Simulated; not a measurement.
Computed with DFT PBE, scalar-relativistic, plane waves, PAW. Settings: cutoff 420 eV, Γ-centred meshes spaced at most about 0.3 Å⁻¹, and about 0.25 Å⁻¹ or finer for metals (2π included), Gaussian smearing. No spin polarisation.

Formation energies are uncorrected and refer to the elements' standard structures at the same level. The references include crystalline Hg.

All energies are static (0 K, no zero-point motion). For metals, differences of a few meV/atom aren't resolved. These runs have no spin–orbit coupling, which can matter for Hg and Te. Kohn–Sham gaps at this level usually fall short of measured ones. The missing spin–orbit coupling can work the other way here. The reference form of Te is held partly by dispersion forces, which this level lacks.

The competitors are the elements and 7 reference phases of this chemical system (from databases or known types: Cd2Hg, CdHg, CdHg2, CdHg3, CdHgTe2, CdTe, HgTe), relaxed at the same level; other known phases may be missing.

**Question.** Suggest a crystal containing Cd, Hg and Te that lies within 0.1 eV/atom of the hull of database phases or under it.

**Answer.** Cd3HgTe4, space group P-4m2 (No. 115), at -0.390 eV/atom against the elements, with a gap of 0.18 eV on its mesh. Around Cd on a site of symmetry 2mm lie 4 Te at 2.87 Å; Cd on a site of symmetry -4m2 is surrounded by 4 Te at 2.87 Å; around Hg lie 4 Te at 2.88 Å; Te on its first site has 2 Cd at 2.87 Å and 2 Hg at 2.88 Å; 1 more site not described.

```
CELL_PARAMETERS angstrom
4.68735 0.00000 0.00000
0.00000 4.68735 0.00000
0.00000 0.00000 13.24264
ATOMIC_POSITIONS crystal
Cd 0.00000 0.00000 0.74952
Cd 0.00000 0.00000 0.25048
Cd 0.50000 0.50000 0.50000
Hg 0.50000 0.50000 0.00000
Te 0.50000 0.00000 0.87396
Te 0.00000 0.50000 0.12604
Te 0.50000 0.00000 0.37528
Te 0.00000 0.50000 0.62472
```

The lowest competing mixture:

```tsv
phase	space group	source	share of atoms	ΔE_f (eV/atom)
CdTe	F-43m (No. 216)	COD	0.7500	-0.464
HgTe	F-43m (No. 216)	Materials Project	0.2500	-0.175
```

The candidate lies level with it within the noise. The candidate matches no cell in the subsets of the Crystallography Open Database and the Materials Project at hand. The answer needn't be unique; the calculation gave this one.
